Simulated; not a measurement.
**Au: Field gradients at the nuclei**

The cell is a structure deposited in the COD whose atoms were relaxed with PBE, the cell held.

```
Au
1.0
     2.90000    0.00000    0.00000
    -1.45000    2.51147    0.00000
     0.00000    0.00000    4.88000
Au
2
Direct
  0.33333 0.66667 0.75000
  0.66667 0.33333 0.25000
```

Sites (sets of like atoms) are named by element and the number of their first atom in this list.

The numbers come from a DFT calculation (r2SCAN, plane waves and PAW, scalar-relativistic, 500 eV cutoff, Γ-centred 18×18×10 k-points, Fermi–Dirac smearing 0.05 eV).

V_zz is the principal component of the electric field gradient with the largest magnitude, η = (V_xx − V_yy)/V_zz and C_Q = eQV_zz/h.

¹⁹⁷Au: I = 3/2, Q = 547.0 mb. Nuclear quadrupole moments: year-2017 set (Pyykkö).

(1) Give the quadrupolar parameters of the distinct sites.

## Answers

(1) 

```tsv
site	atoms (order as listed)	first shell	V_zz (10²¹ V/m²)	η	C_Q (MHz)
Au	1, 2	12 Au at 2.90–2.96 Å	1.21	0.00	16.0
```

An axis of threefold or higher order runs through Au, so V_zz lies along it and η is zero.

The run finds no gap above 0.1 eV (a metal, or nearly one), so the gradients can move by 10 % or more with the k-mesh. Spin–orbit coupling is left out, which by the program's warning shifts gradients at and beside heavy atoms such as Au by some per cent, and by up to a factor of two. With these PAW files V_zz is typically within 2 to 3 % of all-electron values, but misses above 10 % occur on Au.

Timing: the run behind this (2 atoms in its input) needed 25 s of wall time on one thread of Arm Neoverse V1, with a peak memory of 0.53 GiB. Command: `dft run input.yaml --threads 1 --pin off --max-ram 3072MiB --backend cpu --events-out ev --progress --plain --runs-dir out`. The host was shared with other jobs. The program was a development build.
